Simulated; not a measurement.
The elements of this relaxed trial crystal are hidden behind letters.

```
lattice vectors (Å)
   3.1970    0.0000    0.0000
  -1.5985    2.7687    0.0000
   0.0000    0.0000   20.6999
fractional positions
X 0.3333 0.6667 0.1100
X 0.0000 0.0000 0.2430
X 0.3333 0.6667 0.3710
X 0.0000 0.0000 0.5000
X 0.3333 0.6667 0.8900
X 0.0000 0.0000 0.7570
X 0.3333 0.6667 0.6290
Z 0.0000 0.0000 0.0000
```

Method: DFT PBE, scalar-relativistic, plane waves, PAW. Plane waves to 420 eV, a 12×12×2 mesh through Γ for the 8-atom cell and 0.10 eV Gaussian smearing; collinear spin.

| Item | Value |
| --- | --- |
| Space group | P-6m2 (No. 187) |
| Conventional cell | a = 3.197 Å, c = 20.700 Å |
| Volume per atom | 22.90 Å³ |
| Density | 4.52 g/cm³ |
| Energy over the elements | +0.16 eV/atom |
| Gap on the 12×12×2 mesh of the 8-atom cell | 0 eV (a metal) |
| Net moment per atom | 0.29 μB |

Energies are uncorrected and count from the elements' standard states at the same level.

**Question.** X is a d-block element of period 4 and Z is a d-block element of period 6. Which elements are they?

**Answer.** X = Sc, Z = W, so the formula is Sc7W. Density times volume gives a mean mass of 4.52 × 22.90/1.6605 = 62.3 u per atom, and this set has 62.3 u. Among the elements that the hints allow, noble gases aside, only these give it. Around Sc on a site of symmetry 3m lie 3 W at 2.93 Å and 9 Sc at 3.20–3.31 Å; Sc on a second site of symmetry 3m has 12 Sc at 3.20–3.31 Å; W is surrounded by 6 Sc at 2.93 Å and 6 W at 3.20 Å; 2 more sites not described.

These runs have no spin–orbit coupling, which can matter for W. The magnetic state reached may not be the lowest. A structure relaxed within its symmetry needn't be a true minimum. Another cell of the same search, in P-3m1, lies 57 meV/atom lower, so this cell isn't the stable form at this level.

Wall times, where recorded: PBE single point (8 atoms), 18 s; PBE cell relaxation (3 runs, 8 to 16 atoms), 19 s to 13 min each. They ran on one thread of Intel Xeon 6975P-C (Granite Rapids). Launch command: `dft run input.yaml --threads 1 --pin off --max-ram 2560MiB --backend cpu --events-out ev --progress --plain --runs-dir out`. The times give a sense of scale, and aren't a controlled comparison. The hosts were shared with other jobs. The program was a development build.
